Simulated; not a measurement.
# LaS (CsCl type): a single-point run

Aim: a sound single-point run of LaS (CsCl type). The structure is shown as the input types it.

Program: an electronic-structure code. Level of theory: DFT PBE, scalar-relativistic, plane waves, PAW. These are calculated values, not measurements.

1 further run of the same task is left out (for a known fault of the program). Runs told in other sessions of the task aren't counted.

### Step 1. The structure to begin with

The structure is cubic, space group Pm-3m (No. 221). Conventional cell: a = 1.893 Å, b = 1.893 Å, c = 1.893 Å, α = 90.00°, β = 90.00°, γ = 90.00°. Around La (site symmetry m-3m) lie 8 S at 1.64 Å. S (site symmetry m-3m) is surrounded by 8 La at 1.64 Å.

Structure file:

```xyz
2
Lattice="1.8933 0.0000 0.0000 0.0000 1.8933 0.0000 0.0000 0.0000 1.8933" Properties=species:S:1:pos:R:3 pbc="T T T"
La    0.0000    0.0000    0.0000
S     0.9467    0.9467    0.9467
```

### Step 2. The calculation

input.yaml reads:

```yaml
crystal:
  lattice:
    - [1.89333279, 0.0, 0.0]
    - [0.0, 1.89333279, 0.0]
    - [0.0, 0.0, 1.89333279]
  atoms:
    - { symbol: La, position: [0.0, 0.0, 0.0] }
    - { symbol: S, position: [0.5, 0.5, 0.5] }
basis:
  ecutwfc: 420
  ecutrho_ratio: 4
kpoints:
  mp_grid: { grid: [10, 10, 10] }
hamiltonian:
  xc: pbe
scf:
  occupations: { method: gaussian, width: 0.05 }
  max_iter: 80
output:
  forces: true
  stress: true
```

On the command line:

```sh
dft run input.yaml --threads 2 --pin off --max-ram 2662MiB --backend cpu --events-out ev --progress --plain --runs-dir out
```

What happens when this is run?

This run ends as converged. It gives a pressure of 6229 GPa, which is large; a structure far from rest gives such values too, whatever the setting.

A unit slip has squeezed all distances to about half. The shortest distance in the input is 1.64 Å, between atoms 1 (La) and 2 (S).

Fix: remove the wrong conversion.

Time and hardware: of two timed runs behind this (inputs of 2 atoms), the shorter needed 1 s of wall time and the longer 1.1 s, on 2 threads of Arm Neoverse V1. For example: PBE single point, 1.1 s. The hosts were shared, so the times are rough. The program was a development build.
